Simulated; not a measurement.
An input:

```yaml
crystal:
  lattice:
    - [4.4930560488, 0.0, 0.0]
    - [-2.2465280244, 3.8911006789, 0.0]
    - [0.0, 0.0, 4.9923929492]
  atoms:
    - { symbol: Se, position: [0.2178291882, 0.0, 0.3333333333] }
    - { symbol: Se, position: [1.0, 0.2178291882, 0.6666666667] }
    - { symbol: Se, position: [0.7821708118, 0.7821708118, 0.0] }
hamiltonian:
  xc: r2scan
  pseudopotentials:
    kind: paw
    paw:
      Se: "pseudopotentials/Se.paw"
basis:
  ecutwfc: 800
  fft_grid_basis: typed
kpoints:
  mp_grid: { grid: [8, 8, 7], shift: [0, 0, 0] }
magnetization:
  spin_polarized: false
scf:
  occupations: { method: fermi_dirac, width: 0.05 }
  lower_state_search: "off"
output:
  stress: true
  write_density: true
  write_potential: true
  elf: true
  volumetric_format: npy
```

Output

```
Engine: dft, x86_64-unknown-linux-gnu
Pseudopotentials: kind: paw
Pseudopotential: Se, paw, valence charge 16, recommended cutoff 500 eV (meta_gga) 
Functional definition: r2SCAN
  parameter k0 = 0.174
  parameter k1 = 0.065
  parameter a1 = 4.9479
  exchange = r2scan_x(k0 = k0, k1 = k1, a1 = a1)
  correlation = r2scan_c
Crystal: 3 atoms, lattice volume = 87.282 Å³
Basis set: ecut = 800 eV, 4529 PW (Γ), exchange–correlation on 180×180×192 points (64 copies of the dense FFT grid, shifted against one another)
Bands: 29, of which v1, the nominal top of the filled ones, is band 24 counted from 1 (23 counted from 0)
Symmetry: 6 space group operations
Space group: P3121 (ITA 152), of the structure as read, at distance tolerance 4.4e-5 Å
k-points: 55 of 448 (time reversal used)
Non-local potential: Se, projectors of the file, l = 0: 2, l = 1: 2, l = 2: 3, l = 3: 1
PAW form: soft (Blöchl's): semilocal exchange-correlation on the pseudo side does not see the compensation charge
PAW frozen core: Se, regenerated for the run's functional (the file was generated under x = pbe(κ = 0.804, μ = 0.2195149727645171), c = pbe(β = 0.06672455060314922))
PAW one-centre angular grid: Se, 590 points (default); XC on 160 Gauss nodes
Initial density: superposition of atomic densities (neutral atoms: chi_scale 0, normalization atom), corrected by the library's trained network
Initial wavefunctions: pseudopotential atomic-orbital guess
Functional: x = r2scan, c = r2scan; τ floored in thin density (d = 2e-4 eV/Å³)
SCF iter   1: F=-16434.377764 eV  HF=-16434.372561 eV  |F-HF|=5.20e-3  |Δ(HF+E_count)|=         —  Δρ=2.86e-3  dr2=4.70e-3  dr2_τ=9.26e-3  ethr=1.77e-3  ⟨swp⟩=6.0  Hψ=6974  notcnv=0
SCF iter   2: F=-16434.380915 eV  HF=-16434.380509 eV  |F-HF|=4.06e-4  |Δ(HF+E_count)|=   7.95e-3  Δρ=1.74e-3  dr2=1.58e-3  dr2_τ=3.10e-5  ethr=9.78e-6  ⟨swp⟩=2.0  Hψ=3828  notcnv=0  defer=22
SCF iter   3: F=-16434.381099 eV  HF=-16434.380991 eV  |F-HF|=1.08e-4  |Δ(HF+E_count)|=   4.83e-4  Δρ=6.37e-4  dr2=2.22e-4  dr2_τ=4.54e-6  ethr=3.29e-6  ⟨swp⟩=2.0  Hψ=2098  notcnv=0  defer=22
SCF iter   4: F=-16434.381121 eV  HF=-16434.381116 eV  |F-HF|=4.66e-6  |Δ(HF+E_count)|=   1.25e-4  Δρ=1.01e-4  dr2=8.43e-6  dr2_τ=2.57e-7  ethr=4.63e-7  ⟨swp⟩=2.0  Hψ=2288  notcnv=0  defer=22
SCF iter   5: F=-16434.381147 eV  HF=-16434.381147 eV  |F-HF|=1.91e-7  |Δ(HF+E_count)|=   3.05e-5  Δρ=1.74e-5  dr2=2.98e-7  dr2_τ=7.21e-9  ethr=1.76e-8  ⟨swp⟩=2.0  Hψ=2068  notcnv=0  defer=22
SCF iter   6: F=-16434.381147 eV  HF=-16434.381147 eV  |F-HF|=6.50e-9  |Δ(HF+E_count)|=   2.26e-7  Δρ=2.92e-6  dr2=6.55e-9  dr2_τ=2.03e-10  ethr=2.08e-10  ⟨swp⟩=10.5  Hψ=9635  notcnv=0
SCF 1 converged in 6 iterations: F = -16434.381147 eV  dr2 = 6.55e-9
SCF converged after 6 iterations
Free energy (F): -16434.381147 eV
Harris-Foulkes:  -16434.381147 eV  (|F-HF|=6.50e-9)
Internal energy: -16434.381147 eV  (E = F + TS)
E sigma→0 (E₀):  -16434.381147 eV
Entropy (-TS):   -0.000000 eV (-0.000 meV/atom)
Fermi energy:    6.488805 eV
--- Per-component energies (eV) ---
  E_band       = -1305.860921
  E_kinetic    = 351.156646
  E_local      = -8009.882570  (includes V_loc(G=0)·N_el)
  E_nonlocal   = -1781.797659
  E_hartree    = 3908.567873
  E_xc         = -292.169866
  E_vxc        = -314.206397  (∫ρ·V_xc dr)
  E_paw        = -5777.486424  (= ΣΔE_a)
  E_vpaw       = 615.814941  (= ΣTr[D̂ρ^β])
  E_aug_tail   = -0.000006  (compensation charges beyond the density's cutoff)
  E_vtau       = 15.920714  (kinetic-family band-sum trace: ∫τ·v_τ [+ j·A + Jᵃ·Aᵃ] dr)
  E_ewald      = -4827.474830
  E_core_change = -5.294311  (= ΣΔE_core)
  E_smearing   = -0.000000  (= −TS)
  E_closure    = -0.000000  (closes the sum)
  Σ components = -16434.381147   (vs F -16434.381147, Δ=0.00e0)
--- Stress (GPa, compression-positive) ---
        0.028252       0.000000      -0.000000
        0.000000       0.028252      -0.000000
       -0.000000      -0.000000       0.034517
  P = ⅓ Tr σ = 0.0303 GPa (0.303 kbar)
--- Band table (eV; the first three rows and the last of 55) ---
  k-point 0: bands = ["-43.3094", "-43.3094", "-43.2674", "-43.2602", "-43.2602", "-43.2122", "-43.0766", "-43.0708", "-43.0708", "-43.0207", "-43.0207", "-43.0168", "-42.9912", "-42.9633", "-42.9633", "-10.4848", "-6.2817", "-6.2817", "1.7685", "1.7685", "2.0746", "3.6742", "3.6742", "5.3406", "7.9865", "7.9865", "8.3094", "12.2418", "12.7779"]
  k-point 1: bands = ["-43.3187", "-43.2987", "-43.2680", "-43.2636", "-43.2555", "-43.2146", "-43.0765", "-43.0724", "-43.0693", "-43.0216", "-43.0196", "-43.0169", "-42.9900", "-42.9670", "-42.9604", "-10.3853", "-7.2421", "-5.3493", "1.4382", "1.9719", "2.1141", "3.7299", "3.8700", "5.1871", "7.7925", "7.8621", "8.1332", "12.7041", "12.8785"]
  k-point 2: bands = ["-43.3255", "-43.2881", "-43.2699", "-43.2658", "-43.2491", "-43.2213", "-43.0762", "-43.0738", "-43.0681", "-43.0224", "-43.0187", "-43.0171", "-42.9867", "-42.9716", "-42.9586", "-10.0897", "-8.1508", "-4.5605", "1.0339", "2.1178", "2.2056", "3.9245", "4.2606", "4.8229", "7.5095", "7.5383", "7.7774", "13.0698", "13.4934"]
  k-point 54: bands = ["-43.3290", "-43.2792", "-43.2733", "-43.2669", "-43.2407", "-43.2307", "-43.0758", "-43.0749", "-43.0673", "-43.0231", "-43.0179", "-43.0173", "-42.9828", "-42.9773", "-42.9566", "-9.2564", "-8.6717", "-5.0074", "0.0222", "0.8017", "1.2684", "4.5252", "5.0892", "5.6049", "7.2923", "8.7428", "8.9492", "12.6781", "14.2221"]
```

Command:

```sh
dft run input.yaml --threads 2 --pin off --max-ram 5120MiB --backend cpu --events-out ev --progress --plain --runs-dir out
```

On 2 threads of Intel(R) Xeon(R) 6975P-C (Granite Rapids) (shared host) this took about 18 s of wall time and 35 s of CPU time, with 0.88 GiB at the peak.
